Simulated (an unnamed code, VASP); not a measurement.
# Cross-check of Al8H9O15F3 (hydroxylated alpha-Al2O3(0001) with 6 of its OH changed to F) between VASP and the unnamed code, part 2 of 2

One calculation is typed for both programs; each brings its own data sets. How far apart do they land? The cell is taken from a series of runs on this material, whose earlier steps may have relaxed, scaled, displaced or heated it; both programs get it as it stands.

VASP 6.6.1 and the unnamed code.

So far: The structure; VASP: single point, PBE with D3(BJ), pair 1; the unnamed code: single point, PBE with D3(BJ), pair 1.

### 4. Differences

Known differences besides the potentials themselves: the cutoff is 420 eV in the unnamed code and 520 eV in VASP (PREC = Accurate, projectors in real space). Total energies have different zeros and are not compared.

The two programs side by side:

```csv
quantity,unnamed code,VASP,difference
gap on the k mesh (eV),4.565,4.550,+0.015
```

Forces on 9 of the 70 atoms, those with the largest forces and the largest differences (eV/Å; atoms numbered as in POSCAR):

```csv
atom,"unnamed code x, y, z","VASP x, y, z"
Al7,"-0.015, -0.055, -0.205","-0.015, -0.037, -0.193"
Al11,"-0.039, -0.077, -0.238","-0.038, -0.086, -0.221"
Al13,"0.094, -0.016, -0.180","0.077, 0.002, -0.177"
Al15,"0.107, 0.013, -0.282","0.085, 0.012, -0.294"
O17,"0.087, 0.052, 0.059","0.112, 0.076, 0.157"
O25,"-0.054, -0.033, 0.049","-0.098, -0.033, 0.149"
H57,"-0.010, -0.045, 0.136","-0.036, -0.074, 0.017"
H58,"-0.014, 0.014, 0.108","0.040, 0.005, -0.007"
H63,"-0.038, 0.013, 0.176","-0.049, 0.061, 0.061"
```

The forces differ by 45 meV/Å r.m.s., which is 71.4 % of the r.m.s. force of 0.063 eV/Å (both taken over all components). A gap on the mesh is an upper bound, since the band edges may lie between its points. Where the cell holds vacuum, a pressure given here is an average over it and none of the material.

### 5. The unnamed code: single point, PBE with D3(BJ), pair 2

A single point takes one fixed geometry, so differences don't come from the geometry; what else differs is listed under the comparison. This pair takes another composition, Al4H4O7F2, with 68 atoms.

The cell is taken from a series of runs on this material, whose earlier steps may have relaxed, scaled, displaced or heated it; both programs get it as it stands.

File input.yaml:

```yaml
crystal:
  lattice:
    - [9.58, 0.0, 0.0]
    - [-4.79, 8.29652, 0.0]
    - [0.0, 0.0, 22.3]
  atoms:
    - { symbol: Al, position: [0.00466, 0.99967, 0.14506] }
    - { symbol: Al, position: [0.34054, 0.17246, 0.22757] }
    - { symbol: Al, position: [0.17243, 0.33447, 0.1296] }
    - { symbol: Al, position: [0.17426, 0.33567, 0.24422] }
    - { symbol: O, position: [0.16027, 0.99713, 0.08897] }
    - { symbol: O, position: [0.00684, 0.15992, 0.09075] }
    - { symbol: O, position: [0.34593, 0.35099, 0.08852] }
    - { symbol: F, position: [0.49991, 0.18043, 0.2799] }
    - { symbol: O, position: [0.32895, 0.3155, 0.28245] }
    - { symbol: F, position: [0.19138, 0.00949, 0.2809] }
    - { symbol: O, position: [0.01763, 0.3371, 0.18576] }
    - { symbol: O, position: [0.17245, 0.17891, 0.1862] }
    - { symbol: O, position: [0.32696, 0.49327, 0.1864] }
    - { symbol: Al, position: [0.0072, 0.50402, 0.14341] }
    - { symbol: Al, position: [0.33796, 0.67143, 0.22803] }
    - { symbol: Al, position: [0.18068, 0.84177, 0.1301] }
    - { symbol: Al, position: [0.17239, 0.83605, 0.24405] }
    - { symbol: O, position: [0.15963, 0.49363, 0.08782] }
    - { symbol: O, position: [0.02168, 0.67046, 0.08692] }
    - { symbol: O, position: [0.35142, 0.85359, 0.08948] }
    - { symbol: F, position: [0.49985, 0.67984, 0.2806] }
    - { symbol: O, position: [0.32226, 0.81208, 0.28356] }
    - { symbol: F, position: [0.19142, 0.50941, 0.2807] }
    - { symbol: O, position: [0.01784, 0.83556, 0.18698] }
    - { symbol: O, position: [0.17062, 0.67962, 0.18681] }
    - { symbol: O, position: [0.32922, 0.99408, 0.1866] }
    - { symbol: Al, position: [0.5093, 0.00478, 0.14351] }
    - { symbol: Al, position: [0.84249, 0.17085, 0.22992] }
    - { symbol: Al, position: [0.67219, 0.33892, 0.12895] }
    - { symbol: Al, position: [0.6743, 0.33465, 0.24265] }
    - { symbol: O, position: [0.66384, 0.00015, 0.08961] }
    - { symbol: O, position: [0.51036, 0.16528, 0.08959] }
    - { symbol: O, position: [0.8434, 0.354, 0.08652] }
    - { symbol: O, position: [0.99995, 0.18325, 0.28334] }
    - { symbol: O, position: [0.82186, 0.31268, 0.28329] }
    - { symbol: F, position: [0.68699, 0.0013, 0.28168] }
    - { symbol: O, position: [0.51935, 0.3377, 0.18598] }
    - { symbol: O, position: [0.67505, 0.18262, 0.18636] }
    - { symbol: O, position: [0.82925, 0.49494, 0.1845] }
    - { symbol: Al, position: [0.50269, 0.50417, 0.14446] }
    - { symbol: Al, position: [0.83846, 0.66903, 0.22604] }
    - { symbol: Al, position: [0.67546, 0.84003, 0.1284] }
    - { symbol: Al, position: [0.67067, 0.83373, 0.2419] }
    - { symbol: O, position: [0.65707, 0.49809, 0.08752] }
    - { symbol: O, position: [0.50793, 0.66727, 0.0914] }
    - { symbol: O, position: [0.84665, 0.84777, 0.08921] }
    - { symbol: F, position: [0.99472, 0.68343, 0.28075] }
    - { symbol: F, position: [0.82118, 0.81156, 0.28093] }
    - { symbol: F, position: [0.69185, 0.50885, 0.27965] }
    - { symbol: O, position: [0.51793, 0.83627, 0.18673] }
    - { symbol: O, position: [0.67107, 0.67891, 0.18639] }
    - { symbol: O, position: [0.82863, 0.98995, 0.18777] }
    - { symbol: H, position: [0.10072, 0.95211, 0.05214] }
    - { symbol: H, position: [0.02722, 0.13622, 0.05062] }
    - { symbol: H, position: [0.34563, 0.24834, 0.08789] }
    - { symbol: H, position: [0.42712, 0.41184, 0.29439] }
    - { symbol: H, position: [0.11226, 0.45217, 0.0489] }
    - { symbol: H, position: [0.07383, 0.66516, 0.05041] }
    - { symbol: H, position: [0.35782, 0.75476, 0.0872] }
    - { symbol: H, position: [0.41972, 0.90822, 0.29633] }
    - { symbol: H, position: [0.76923, 0.09854, 0.08726] }
    - { symbol: H, position: [0.52907, 0.13152, 0.05089] }
    - { symbol: H, position: [0.85345, 0.41008, 0.04919] }
    - { symbol: H, position: [0.0029, 0.08808, 0.29607] }
    - { symbol: H, position: [0.91801, 0.40283, 0.29994] }
    - { symbol: H, position: [0.59222, 0.45573, 0.05152] }
    - { symbol: H, position: [0.51641, 0.64793, 0.04939] }
    - { symbol: H, position: [0.84097, 0.74282, 0.0878] }
kpoints:
  mp_grid: { grid: [2, 2, 1] }
hamiltonian:
  xc: pbe
  dispersion: d3bj
scf:
  occupations: { method: fermi_dirac, width: 0.025 }
output:
  forces: true
```

Run with:

```bash
> dft run input.yaml --threads 4 --pin off --max-ram 8192MiB --backend cpu --events-out ev --progress --plain --runs-dir out
```

Numbers of over 12 decimals in the logs are rounded to 6 here.

Log:

```text
[...]
Crystal: 68 atoms, lattice volume = 1772.419 Å³
Basis set: ecut = 420 eV, 34605 PW (Γ), exchange–correlation on 144×144×300 points (8 copies of the dense FFT grid, shifted against one another)
Bands: 212, of which v1, the nominal top of the filled ones, is band 144 counted from 1 (143 counted from 0)
Symmetry: 1 space group operations
[...]
k-points: 4
[...]
atom   5  O      0.07516824     0.02601820     0.08949767
  atom   6  O     -0.02144906     0.06424251     0.01124069
  atom   7  O     -0.04061758    -0.05894283     0.06289776
  atom   8  F     -0.00229077    -0.00193047     0.00676910
[...]
atom  65  H      0.00104355    -0.01048023     0.00188813
  atom  66  H      0.01881285     0.00951513     0.13397035
  atom  67  H      0.03389253     0.03549712     0.12404158
  atom  68  H     -0.05849106     0.02559336    -0.04340156
  max |Σ_I F_I| component: 9.71e-5 eV/Å
[key lines of the parts left out:]
SCF converged after 8 iterations
Free energy (F): -31282.667053 eV
Fermi energy:    -0.927461 eV
```

Wall time 24 s (4 threads of Arm Neoverse V2, shared host); peak memory 6.2 GiB.

### 6. VASP: single point, PBE with D3(BJ), pair 2

The same cell, functional, mesh and smearing now go to VASP, with its own data sets.

File INCAR:

```
SYSTEM = Al4H4O7F2
PREC = Accurate
ENCUT = 520
EDIFF = 1E-06
NELM = 120
ISMEAR = -1
SIGMA = 0.025
LREAL = Auto
ALGO = Normal
GGA = PE
IVDW = 12
NBANDS = 192
LORBIT = 11
LWAVE = .FALSE.
LCHARG = .FALSE.
ISIF = 2
LASPH = .TRUE.
GGA_COMPAT = .FALSE.
EFERMI = MIDGAP
KPAR = 4
```

File POSCAR:

```
Al4H4O7F2
1.0
    9.5800000000      0.0000000000      0.0000000000
   -4.7900000000      8.2965200000      0.0000000000
    0.0000000000      0.0000000000     22.3000000000
Al O F H
16 28 8 16
Direct
    0.0046600000      0.9996700000      0.1450600000
    0.3405400000      0.1724600000      0.2275700000
    0.1724300000      0.3344700000      0.1296000000
    0.1742600000      0.3356700000      0.2442200000
    0.0072000000      0.5040200000      0.1434100000
    0.3379600000      0.6714300000      0.2280300000
    0.1806800000      0.8417700000      0.1301000000
    0.1723900000      0.8360500000      0.2440500000
    0.5093000000      0.0047800000      0.1435100000
    0.8424900000      0.1708500000      0.2299200000
    0.6721900000      0.3389200000      0.1289500000
    0.6743000000      0.3346500000      0.2426500000
    0.5026900000      0.5041700000      0.1444600000
    0.8384600000      0.6690300000      0.2260400000
    0.6754600000      0.8400300000      0.1284000000
    0.6706700000      0.8337300000      0.2419000000
    0.1602700000      0.9971300000      0.0889700000
    0.0068400000      0.1599200000      0.0907500000
    0.3459300000      0.3509900000      0.0885200000
    0.3289500000      0.3155000000      0.2824500000
    0.0176300000      0.3371000000      0.1857600000
    0.1724500000      0.1789100000      0.1862000000
    0.3269600000      0.4932700000      0.1864000000
    0.1596300000      0.4936300000      0.0878200000
    0.0216800000      0.6704600000      0.0869200000
    0.3514200000      0.8535900000      0.0894800000
    0.3222600000      0.8120800000      0.2835600000
    0.0178400000      0.8355600000      0.1869800000
    0.1706200000      0.6796200000      0.1868100000
    0.3292200000      0.9940800000      0.1866000000
    0.6638400000      0.0001500000      0.0896100000
    0.5103600000      0.1652800000      0.0895900000
    0.8434000000      0.3540000000      0.0865200000
    0.9999500000      0.1832500000      0.2833400000
    0.8218600000      0.3126800000      0.2832900000
    0.5193500000      0.3377000000      0.1859800000
    0.6750500000      0.1826200000      0.1863600000
    0.8292500000      0.4949400000      0.1845000000
    0.6570700000      0.4980900000      0.0875200000
    0.5079300000      0.6672700000      0.0914000000
    0.8466500000      0.8477700000      0.0892100000
    0.5179300000      0.8362700000      0.1867300000
    0.6710700000      0.6789100000      0.1863900000
    0.8286300000      0.9899500000      0.1877700000
    0.4999100000      0.1804300000      0.2799000000
    0.1913800000      0.0094900000      0.2809000000
    0.4998500000      0.6798400000      0.2806000000
    0.1914200000      0.5094100000      0.2807000000
    0.6869900000      0.0013000000      0.2816800000
    0.9947200000      0.6834300000      0.2807500000
    0.8211800000      0.8115600000      0.2809300000
    0.6918500000      0.5088500000      0.2796500000
    0.1007200000      0.9521100000      0.0521400000
    0.0272200000      0.1362200000      0.0506200000
    0.3456300000      0.2483400000      0.0878900000
    0.4271200000      0.4118400000      0.2943900000
    0.1122600000      0.4521700000      0.0489000000
    0.0738300000      0.6651600000      0.0504100000
    0.3578200000      0.7547600000      0.0872000000
    0.4197200000      0.9082200000      0.2963300000
    0.7692300000      0.0985400000      0.0872600000
    0.5290700000      0.1315200000      0.0508900000
    0.8534500000      0.4100800000      0.0491900000
    0.0029000000      0.0880800000      0.2960700000
    0.9180100000      0.4028300000      0.2999400000
    0.5922200000      0.4557300000      0.0515200000
    0.5164100000      0.6479300000      0.0493900000
    0.8409700000      0.7428200000      0.0878000000
```

File KPOINTS:

```
Automatic mesh
0
Gamma
2 2 1
0 0 0
```

The projector-augmented-wave data sets are Al, O, F and H (PBE family, release 64).

Run with:

```bash
> mpirun -np 8 vasp_std
```

Log:

```text
[banner, memory and clock lines left out]
running    8 mpi-ranks, on    1 nodes
[...]
[... a notice as in an earlier step ...]

 LDA part: xc-table for (Slater+PW92), standard interpolation
 POSCAR, INCAR and KPOINTS ok, starting setup
[...]
entering main loop
       N       E                     dE             d eps       ncg     rms          rms(c)
DAV:   1     0.286466247693E+04    0.28647E+04   -0.12586E+05  1624   0.123E+03
DAV:   2    -0.687139213018E+01   -0.28715E+04   -0.27695E+04  2120   0.325E+02
DAV:   3    -0.461902455161E+03   -0.45503E+03   -0.45319E+03  1872   0.134E+02
DAV:   4    -0.473030408865E+03   -0.11128E+02   -0.11097E+02  1840   0.249E+01
[...]
DAV:  28    -0.425708683379E+03   -0.18069E-05   -0.16309E-07  1160   0.208E-03    0.498E-04
DAV:  29    -0.425708684820E+03   -0.14414E-05   -0.18598E-07  1096   0.126E-03    0.503E-04
DAV:  30    -0.425708685639E+03   -0.81889E-06    0.57904E-09  1120   0.639E-04
   1 F= -.43331426E+03 E0= -.43331426E+03  d E =0.000000E+00
```

From OUTCAR (step 6):

```text
 POSITION                                       TOTAL-FORCE (eV/Angst)
 -----------------------------------------------------------------------------------
     -4.74378      8.29378      3.23484        -0.016958      0.147638     -0.157099
      2.43629      1.43082      5.07481        -0.031120      0.007088      0.014620
      0.04977      2.77494      2.89008        -0.056270     -0.011623     -0.143273
      0.06155      2.78489      5.44611         0.001662     -0.049585      0.023645
     -2.34528      4.18161      3.19804         0.036704     -0.082776     -0.049312
      0.02151      5.57053      5.08507        -0.029547      0.009928      0.013730
     -2.30116      6.98376      2.90123         0.031674     -0.048394     -0.298661
     -2.35318      6.93631      5.44232         0.043846     -0.020928      0.008106
      4.85620      0.03966      3.20027         0.048465      0.089685     -0.116006
      7.25268      1.41746      5.12722        -0.000300      0.035789      0.037006
      4.81615      2.81186      2.87559        -0.023275     -0.074829     -0.192808
      4.85682      2.77643      5.41109         0.047996     -0.022239      0.001606
      2.40080      4.18286      3.22146         0.027457     -0.052611     -0.223444
      4.82779      5.55062      5.04069         0.009281     -0.000818     -0.010329
[...]
-----------------------------------------------------------------------------------
    total drift:                                0.009270     -0.009967      0.011822

  FREE ENERGIE OF THE ION-ELECTRON SYSTEM (eV)
  ---------------------------------------------------
  free  energy   TOTEN  =      -433.3142625967 eV

  energy  without entropy=     -433.3142625967  energy(sigma->0) =     -433.31426260

[... 1 further part left out ...]
```

### 7. Comparison

The two programs side by side:

```
              quantity  unnamed  VASP  difference
gap on the k mesh (eV)   4.622  4.606      +0.016
```

Forces on 10 of the 68 atoms, those with the largest forces and the largest differences (eV/Å; atoms numbered as in POSCAR):

| atom | unnamed code x, y, z | VASP x, y, z |
| --- | --- | --- |
| Al1 | -0.009, 0.129, -0.163 | -0.017, 0.148, -0.157 |
| Al7 | 0.032, -0.068, -0.308 | 0.032, -0.048, -0.299 |
| Al11 | -0.023, -0.066, -0.209 | -0.023, -0.075, -0.193 |
| Al13 | 0.044, -0.070, -0.226 | 0.027, -0.053, -0.223 |
| Al15 | 0.040, 0.015, -0.402 | 0.019, 0.013, -0.416 |
| O17 | 0.075, 0.026, 0.089 | 0.099, 0.049, 0.188 |
| O32 | -0.018, 0.084, 0.060 | -0.022, 0.131, 0.152 |
| H57 | -0.005, -0.041, 0.131 | -0.031, -0.070, 0.011 |
| H58 | -0.015, 0.017, 0.104 | 0.039, 0.009, -0.011 |
| H63 | -0.041, 0.009, 0.171 | -0.052, 0.058, 0.056 |

The forces differ by 43 meV/Å r.m.s., which is 63.0 % of the r.m.s. force of 0.069 eV/Å (both taken over all components). A gap on the mesh is an upper bound, since the band edges may lie between its points. Where the cell holds vacuum, a pressure given here is an average over it and none of the material.

### 8. Summary of results

```
r.m.s. force difference (single point, PBE with D3(BJ), pair 1) : 45 meV/Å
r.m.s. force difference (single point, PBE with D3(BJ), pair 2) : 43 meV/Å
```

The r.m.s. force difference is 45 meV/Å (single point, PBE with D3(BJ), pair 1), beyond the 12 meV/Å picked in this series as the mark of a large difference. What causes the difference of the single point, PBE with D3(BJ), pair 1 pair stays open here. What causes the difference of the single point, PBE with D3(BJ), pair 2 pair stays open here. Such differences can come from data sets, numerical settings and the points named under the comparisons, not from the functional's error against experiment.

[Lines on the potential files, build, host, timing and source positions are cut from VASP's logs without a mark.]

[Logs are printed without paths, hosts, clocks, repeated set-up lines and the standing remarks that a program may print on its own settings, such as how far it seeks lower states.]

[Hosts, paths, dates, database ids (printed as entryN), source tags and the programs' standing remarks are cut or masked in the printed files.]

[VASP runs that did not converge can be left out without a line of their own.]
